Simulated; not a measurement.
Two free-standing sheets computed with an electronic-structure code: MgF2 (2H monolayer, relaxed with r2SCAN, a = 2.937 Å); WGe2N4 (MoSi2N4-type monolayer, relaxed with r2SCAN, a = 2.998 Å). These are one-electron levels of isolated sheets against the vacuum level; interface dipoles and quasiparticle corrections are left out. Computed values alone, no measurements; non-magnetic cells, some hypothetical.

| level | MgF2 valence top (eV) | MgF2 conduction bottom (eV) | WGe2N4 valence top (eV) | WGe2N4 conduction bottom (eV) |
| --- | --- | --- | --- | --- |
| r2SCAN | -10.49 | -3.54 | -5.31 | -3.91 |
| HSE06 | -11.65 | -3.37 | -5.55 | -3.82 |
| PBE0 | -12.07 | -3.02 | -5.89 | -3.50 |

Task: Work out the band offsets of the pair with HSE06.

Result: Valence offset: -5.55 − (-11.65) = 6.10 eV, with WGe2N4 on top. Conduction offset: |-3.37 − (-3.82)| = 0.45 eV, with WGe2N4 lower.

Task: Which type of alignment is that, and where do carriers collect?

Result: Type I: both edges of WGe2N4 lie inside the gap of MgF2, so electrons and holes collect in WGe2N4. All levels in the table give this type.

Task: What is the lattice mismatch?

Result: (2.998 − 2.937)/2.937 = +2.1 %, so a stack forms a moiré pattern or strains both layers.

Task: Do the edges of WGe2N4 straddle the water redox levels at pH 0, −4.44 and −5.67 eV?

Result: The conduction bottom, -3.82 eV, lies 0.62 eV above H⁺/H₂, and the valence top, -5.55 eV, 0.12 eV above O₂/H₂O: too close to call, since an edge lies within 0.15 eV of a redox level.

Spin-orbit coupling is left out, which matters wherever the heavy atoms make up the band edges.

Where an edge lies off the special points, it is a point of the mesh or the k point where a search put PBE's edge or least direct gap, reused for the other functionals, whose own edges may lie a little apart.

The meshes of the hybrids are coarse, so their gaps aren't converged to the digits shown.

For some runs the program warns that the potential is rough where the density is thin, which bears on empty states near the vacuum.

Run times: 12 timed runs behind this (inputs of 3 to 7 atoms) took 5.3 s to 2.1 min of wall time each (median 43 s), on 2 to 4 threads of AMD EPYC 7R13 (Zen 3) or Arm Neoverse V2, plus one NVIDIA H100 GPU for 4 of the runs. Among them: PBE band structure (2 runs), 5.3 to 12 s each on 2 to 4 threads; PBE0 single point (2 runs), 48 s to 2 min each on 2 to 4 threads, plus one NVIDIA H100 GPU for one of the runs. This isn't a like-for-like benchmark. The hosts were shared with other jobs. The program was a development build.
